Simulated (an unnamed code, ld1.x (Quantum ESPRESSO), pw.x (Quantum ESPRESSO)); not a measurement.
**From atom to crystal: TM potential for strontium**

strontium (Sr), norm-conserving Troullier–Martins (Kleinman–Bylander form), made with ld1.x (Quantum ESPRESSO) 7.5 (PBEsol, scalar-relativistic). Core [Kr], reference 4d0 5s2 5p0. Waves: 5p (bound, empty): rc 3.35 bohr; 4d (bound, empty): rc 3.75 bohr; 5s (bound): rc 2.70 bohr. Local part: the s channel. Core correction: Bessel-smoothed model core inside 1.60 bohr.

Crystal test: diamond Sr in pw.x 7.5, no spin, 8³ k-points, Fermi–Dirac smearing 0.01 Ry, cutoffs 50/200 Ry. The reference is all-electron LAPW (unnamed code) with the same functional, mesh and smearing; V0 and B0 come from Birch–Murnaghan fits to the pressures at five volumes. Errors are pseudo minus all-electron; Δ is the rms difference of the E(V) curves that follow from these fits, minima aligned, over ±6 % about the mean V0. Mesh and smearing are coarse, so the numbers serve the comparison and aren't converged zero-temperature values; the lattice is a test structure that the element need not adopt.

All-electron: a0 = 9.339 Å (V0 = 101.82 Å³/atom), B0 = 3.0 GPa.

Q: How far does the potential miss the all-electron equation of state?

A: mean pressure error (GPa): -0.00; a0 (Å): 9.335; a0 error (%): -0.04; B0 error (%): +2.7; Δ (meV/atom): 0.1. The logarithmic derivative shows an extra or strongly shifted pseudo pole above the reference energy (s near 1.49 Ry).

```tsv
V (Å³/atom)	P all-electron (GPa)	P pseudo (GPa)
96.793	0.16	0.16
99.340	0.07	0.07
101.887	-0.00	-0.01
104.434	-0.07	-0.08
106.981	-0.14	-0.14
```

Q: At the middle volume, how do free energy and pressure move when the wave cutoff is lowered (ecutrho kept at four times it)?

A:

```csv
cutoff (Ry),shift of F (meV/atom),shift of P (GPa)
22,+4.4,-0.00
30,+2.3,-0.01
40,+0.8,+0.00
```

The run at the middle volume (29 k-points, 9 iterations) took about 32 s on one core of a shared host (Intel(R) Xeon(R) Platinum 8488C, 96 threads, 744 GiB, load 14).
